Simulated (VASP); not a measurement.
Wanted: the native input for a VASP 6.6.1 run.

```
Task                    : density of states
Functional              : PBE
Potentials or basis     : VASP PAW PBE potentials, release 64 (Th, S)
Cutoff                  : 520 eV
k mesh                  : 10 × 10 × 10
Occupations             : gaussian, width 0.05 eV
Spin                    : no spin polarisation
Dipole correction       : no
k mesh for the DOS      : 15 × 15 × 15
Occupations for the DOS : tetrahedron
Further INCAR settings  : ALGO = Fast; EDIFF = 1e-06
```

Crystal: ThS.

```
Th S
1.0
     3.53515    0.00000    0.00000
     0.00000    3.53515    0.00000
     0.00000    0.00000    3.53515
Th S
1 1
Direct
  0.00000 0.00000 0.00000
  0.50000 0.50000 0.50000
```

The cell comes from a database or a generator and needn't be the stable form of this composition.

One way to write it, as run:

POSCAR

```
ThS
1.0
    3.5351524611      0.0000000000      0.0000000000
    0.0000000000      3.5351524611      0.0000000000
    0.0000000000      0.0000000000      3.5351524611
Th S
1 1
Direct
    0.0000000000      0.0000000000      0.0000000000
    0.5000000000      0.5000000000      0.5000000000
```

INCAR.step1

```
PREC = Accurate
ENCUT = 520
EDIFF = 1E-6
ISMEAR = 0
SIGMA = 0.05
LREAL = False
LASPH = True
NELM = 100
ALGO = Fast
ISIF = 2
LWAVE = False
LCHARG = True
LMAXMIX = 6
GGA = PE
NBANDS = 16
```

KPOINTS.step1

```
Automatic mesh
0
Gamma
  10 10 10
```

INCAR.step2

```
PREC = Accurate
ENCUT = 520
EDIFF = 1E-6
ISMEAR = -5
SIGMA = 0.05
LREAL = False
LASPH = True
NELM = 100
ALGO = Fast
ISIF = 2
LWAVE = False
LCHARG = False
LMAXMIX = 6
GGA = PE
LORBIT = 11
NEDOS = 1001
ICHARG = 11
```

KPOINTS.step2

```
Automatic mesh
0
Gamma
  15 15 15
```

Potentials or basis: VASP PAW PBE potentials, release 64 (Th, S).

Launch:

```console
$ cat potpaw_PBE.64/Th/POTCAR potpaw_PBE.64/S/POTCAR > POTCAR
$ cp INCAR.step1 INCAR
$ cp KPOINTS.step1 KPOINTS
$ mpirun -np 1 vasp_std > vasp.out
$ cp INCAR.step2 INCAR
$ cp KPOINTS.step2 KPOINTS
$ mpirun -np 1 vasp_std > vasp.out
```

It gave:

```yaml
Valence_electrons_inside_the_program's_atomic_spheres: Th 9.48; S 3.71
```

Caveat: spin-orbit coupling is left out, which moves the levels of the heavy elements.

Wall time 83 s on 1 thread of AMD EPYC 9R14 (Zen 4), with other jobs on the host, peak memory 0.2 GiB.
